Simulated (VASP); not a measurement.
VASP 6.6.1 run: BeTe

INCAR

```
ISMEAR = -1
NSW = 0
SIGMA = 0.02
EDIFF = 1E-7
LREAL = .FALSE.
ENCUT = 500
PREC = Accurate
IBRION = -1
ISIF = 2
NBANDS = 11
LCHARG = .FALSE.
NELM = 120
LWAVE = .FALSE.
GGA = PE
LASPH = .FALSE.
```

KPOINTS

```
KPOINTS created by Atomic Simulation Environment
0
Gamma
6 6 6
0 0 0
```

POSCAR

```
Be Te
 1.0000000000000000
     3.4260000000000002   -0.0092000000000000    0.0342000000000000
    -0.0092000000000000    3.3694000000000002   -0.0769000000000000
     0.0342000000000000   -0.0769000000000000    3.4289000000000001
 Be  Te
   1   1
Cartesian
  3.4075278800000004 -0.0525700000000000  3.4453643999999999
  1.7137573799999999  1.5992647900000001  1.7073142600000000
```

The recommended PBE PAW datasets give the neutral cell 8 valence electrons.

Command

```
mpirun -np 1 vasp_std
```

OSZICAR

```
N       E                     dE             d eps       ncg     rms          rms(c)
DAV:   1     0.183000938618E+02    0.18300E+02   -0.32163E+03  2464   0.573E+02
DAV:   2    -0.443921488430E+01   -0.22739E+02   -0.21886E+02  3278   0.883E+01
DAV:   3    -0.540385553920E+01   -0.96464E+00   -0.95263E+00  3149   0.184E+01
DAV:   4    -0.541228586006E+01   -0.84303E-02   -0.84288E-02  3014   0.210E+00
DAV:   5    -0.541240638788E+01   -0.12053E-03   -0.12053E-03  3049   0.256E-01    0.766E+00
DAV:   6    -0.540879324807E+01    0.36131E-02   -0.69587E-03  2968   0.356E-01    0.472E+00
DAV:   7    -0.540827095981E+01    0.52229E-03   -0.65673E-03  2866   0.492E-01    0.263E-01
DAV:   8    -0.540817297047E+01    0.97989E-04   -0.63430E-04  2953   0.112E-01    0.119E-01
DAV:   9    -0.540816810314E+01    0.48673E-05   -0.33254E-05  2971   0.329E-02    0.205E-02
DAV:  10    -0.540816766552E+01    0.43762E-06   -0.11012E-06  2932   0.641E-03    0.336E-03
DAV:  11    -0.540816738025E+01    0.28527E-06   -0.13380E-07  2019   0.198E-03    0.156E-03
DAV:  12    -0.540816736789E+01    0.12360E-07   -0.23869E-08  1910   0.881E-04
   1 F= -.54081674E+01 E0= -.54072846E+01  d E =-.176562E-02
```

Standard output (part)

```
POSCAR found type information on POSCAR BeTe
 POSCAR found :  2 types and       2 ions
 LDA part: xc-table for (Slater+PW92), standard interpolation
 POSCAR, INCAR and KPOINTS ok, starting setup
 WAVECAR not read
 entering main loop
```

From OUTCAR

```
k-points           NKPTS =    112   k-points in BZ     NKDIM =    112   number of bands    NBANDS=     11

   NELECT =       8.0000    total number of electrons

   dimension x,y,z NGX =    28 NGY =   28 NGZ =   28
   dimension x,y,z NGXF=    56 NGYF=   56 NGZF=   56

  energy-cutoff  :      500.00
  volume of cell :       39.56
      direct lattice vectors                 reciprocal lattice vectors
     3.426000000 -0.009200000  0.034200000     0.291916445  0.000730988 -0.002895194
    -0.009200000  3.369400000 -0.076900000     0.000730988  0.296942566  0.006652245
     0.034200000 -0.076900000  3.428900000    -0.002895194  0.006652245  0.291816785

 k-points in reciprocal lattice and weights: KPOINTS created by Atomic Simulation Env
   0.00000000  0.00000000  0.00000000       0.005
   0.16666667  0.00000000 -0.00000000       0.009
   0.33333333  0.00000000 -0.00000000       0.009
   0.50000000  0.00000000 -0.00000000       0.005
  -0.00000000  0.16666667  0.00000000       0.009
   0.16666667  0.16666667  0.00000000       0.009
   0.33333333  0.16666667  0.00000000       0.009
   0.50000000  0.16666667 -0.00000000       0.009
   ...

 E-fermi :   7.4611

 k-point     1 :       0.0000    0.0000    0.0000
  band No.  band energies     occupation
      1      -6.3336      2.00000
      2       5.9573      2.00000
      3       6.1406      2.00000
      4       6.5654      2.00000
      5       7.7470      0.00000
      6      11.4459      0.00000
      7      11.5977      0.00000
      8      14.8617      0.00000
      9      15.2583      0.00000
     10      15.6256      0.00000
     11      20.9694      0.00000

 k-point     2 :       0.1667    0.0000   -0.0000
  band No.  band energies     occupation
      1      -6.0641      2.00000
      2       3.7813      2.00000
      3       6.3271      2.00000
      4       6.8712      2.00000
      5       8.7349      0.00000
      6      11.8737      0.00000
      7      13.6161      0.00000
      8      14.0184      0.00000
      9      14.4163      0.00000
     10      14.5408      0.00000
     11      19.7667      0.00000

 k-point     3 :       0.3333    0.0000   -0.0000
  band No.  band energies     occupation
      1      -5.3755      2.00000
      2       1.1897      2.00000
      3       7.2000      2.00000
      4       7.7013      0.00001
      5       9.5535      0.00000
      6      12.0286      0.00000
      7      12.4020      0.00000
      8      12.8516      0.00000
      9      12.9516      0.00000
     10      16.9401      0.00000
     11      17.9933      0.00000

 k-point     4 :       0.5000    0.0000   -0.0000
  band No.  band energies     occupation
      1      -4.8885      2.00000
      2       0.0329      2.00000
      3       7.9414      0.00000
      4       8.3775      0.00000
      5      10.1619      0.00000
      6      10.8399      0.00000
      7      11.3254      0.00000
      8      11.9347      0.00000
      9      13.8670      0.00000
     10      15.2566      0.00000
     11      21.3447      0.00000

 k-point     5 :      -0.0000    0.1667    0.0000
  band No.  band energies     occupation
      1      -6.0453      2.00000
      2       4.0136      2.00000
      3       6.3413      2.00000
      4       6.5268      2.00000
      5       8.5956      0.00000
      6      11.7709      0.00000
      7      13.7547      0.00000
      8      14.1032      0.00000
      9      14.2951      0.00000
     10      14.8436      0.00000
     11      19.8636      0.00000

 ...

  Total       -0.5548702     -0.5210753     -0.5502308     -0.0542975     -0.2386933      0.1877941
  in kB      -22.4737460    -21.1049636    -22.2858384     -2.1991953     -9.6677275      7.6061721
  external PRESSURE =     -21.9548493 kB  Pullay stress =       0.0000000 kB

 POSITION                                       TOTAL-FORCE (eV/Angst)
 -----------------------------------------------------------------------------------
      3.40753     -0.05257      3.44536        -0.035640      0.088957     -0.020197
      1.71376      1.59926      1.70731         0.035640     -0.088957      0.020197
 -----------------------------------------------------------------------------------
    total drift:                               -0.000015     -0.000027      0.000001

  FREE ENERGIE OF THE ION-ELECTRON SYSTEM (eV)
  ---------------------------------------------------
  free  energy   TOTEN  =        -5.4081673679 eV

  energy  without entropy=       -5.4064017497  energy(sigma->0) =       -5.40728456
```

It converged. Results: gap between bands v and c on the k mesh -2.54 eV (bands overlap: a metal); least direct gap on the k mesh 0.09 eV; pressure -2.2 GPa; largest force 0.10 eV/Å. Band v is the last that the valence electrons fill when counted band by band, and c is the next.

On sound settings PBE gives a gap of -2.54 eV on its mesh and a pressure of -2.2 GPa for the intended cell.

The run took about 28 s on one core of a shared host (Intel Xeon Platinum 8488C) and held 0.19 GiB at most.
